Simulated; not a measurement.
## CdO: stable or not

The cell was found from a structure generator's guess, not taken from experiment.

All numbers below come from an electronic-structure code, DFT PBE, scalar-relativistic, plane waves, PAW. Plane waves to 420 eV, a 10×10×10 mesh through Γ for the 8-atom cell and 0.10 eV Gaussian smearing; no spin polarisation.

```cif
data_structure
_symmetry_space_group_name_H-M 'I4/mcm'
_symmetry_Int_Tables_number 140
_cell_length_a 7.7143
_cell_length_b 7.7143
_cell_length_c 4.7861
_cell_angle_alpha 90.000
_cell_angle_beta 90.000
_cell_angle_gamma 90.000
_cell_volume 284.83
loop_
_atom_site_label
_atom_site_type_symbol
_atom_site_symmetry_multiplicity
_atom_site_Wyckoff_symbol
_atom_site_fract_x
_atom_site_fract_y
_atom_site_fract_z
_atom_site_occupancy
Cd1 Cd 8 h 0.84933 0.34933 0.50000 1
O1 O 8 h 0.14679 0.35321 0.50000 1
```

The zero of energy is the elements' standard structures at the same level (O₂ as a molecule); no fitted shifts are applied.

Question: These tests were run: energy against the elements; phonons at Γ. What do they show?

Answer:

```json
{"test": "energy against the elements", "result": "−0.96 eV/atom"}
{"test": "phonons at Γ", "result": "lowest optical mode 46 cm⁻¹"}
```

It fails none of these tests. Other phases of the system weren't compared here, so this isn't yet thermodynamic stability. Phonons away from Γ weren't computed.

The run for the phonons used a 10×10×10 k mesh and Fermi–Dirac smearing of 0.15 eV.

Wall time of the runs, where recorded: PBE single point (3 runs, 8 atoms), 1.8 to 7.5 s each; PBE cell relaxation (8 atoms), 31 s; PBE phonon run, 7.3 min. They ran on 4 threads of Arm Neoverse V2. Launch command: `dft run input.yaml --threads 4 --pin off --max-ram 8192MiB --backend cpu --events-out ev --progress --plain --runs-dir out`. Each time covers all that its run computed. The hosts were shared, so the times are rough. The program was a development build.
